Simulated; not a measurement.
Level of theory: DFT PBE, scalar-relativistic, plane waves, PAW. All cells share a 420 eV cutoff and Γ-centred k meshes spaced about 0.3 Å⁻¹ or finer (0.25 for metals, 2π included). No spin polarisation.

Temperature and zero-point effects are left out.

Compare these two cells of SiGe₇, each relaxed at this level.

A.

```
Si Ge
1.0
     4.04500    0.00000    0.00000
     0.00000    4.04500    0.00000
     0.00000    0.00000   11.43565
Si Ge
1 7
Direct
  0.00000 0.00000 0.00000
  0.00000 0.50000 0.87968
  0.50000 0.50000 0.75280
  0.50000 0.00000 0.62647
  0.00000 0.00000 0.50000
  0.50000 0.00000 0.12032
  0.50000 0.50000 0.24720
  0.00000 0.50000 0.37353
```

B.

```
Si Ge
1.0
     8.05425    0.00000    0.00000
    -4.02712    6.97518    0.00000
     0.00000    0.00000    6.64566
Si Ge
2 14
Direct
  0.33333 0.66667 0.49998
  0.66667 0.33333 0.99998
  0.66167 0.83083 0.37698
  0.16917 0.33833 0.37698
  0.16917 0.83083 0.37698
  0.66667 0.33333 0.36758
  0.83260 0.66521 0.50050
  0.83260 0.16740 0.50050
  0.33479 0.16740 0.50050
  0.33333 0.66667 0.86759
  0.66521 0.83260 0.00050
  0.16740 0.33479 0.00050
  0.16740 0.83260 0.00050
  0.83083 0.66167 0.87698
  0.83083 0.16917 0.87698
  0.33833 0.16917 0.87698
```

Question: Which form is favoured at zero pressure, and by what margin per atom?

Answer: A is lower, by 15 meV/atom. A has Si and Ge ordered on diamond sites, space group P-4m2 (No. 115), 23.4 Å³/atom and no gap on its mesh; B has Si and Ge ordered on lonsdaleite sites, space group P6_3mc (No. 186), 23.3 Å³/atom and no gap. In A, Si is surrounded by 4 Ge at 2.45 Å; around Ge on a site of symmetry 2mm lie 2 Si at 2.45 Å and 2 Ge at 2.49 Å; around Ge on a second site of symmetry 2mm lie 4 Ge at 2.49 Å; 2 more sites not described. In B, Si is surrounded by 4 Ge at 2.43–2.44 Å; around Ge on a site of symmetry m lie 1 Si at 2.43 Å and 3 Ge at 2.49–2.50 Å; Ge on a site of symmetry 3m has 1 Si at 2.44 Å and 3 Ge at 2.48 Å; 1 more site not described. Both come from trial cells of a structure search.

The zero gap of P-4m2, P6_3mc may come from the functional, which often closes small gaps. With atoms moved at random, A came back. B had no clear such test and can be a saddle point.

Wall time of the runs, where recorded: PBE cell relaxation (2 runs, 8 to 16 atoms), 4.4 to 8 min each on one thread; PBE phonon run, 10 min on 3 threads. They ran on Intel Xeon Platinum 8259CL (Skylake/Cascade Lake). Launch command of the longest: `dft run input.yaml --threads 3 --pin off --max-ram 7680MiB --backend cpu --events-out ev --progress --plain --runs-dir out`. The times give a sense of scale, and aren't a controlled comparison. The hosts were shared, and the program was a development build.
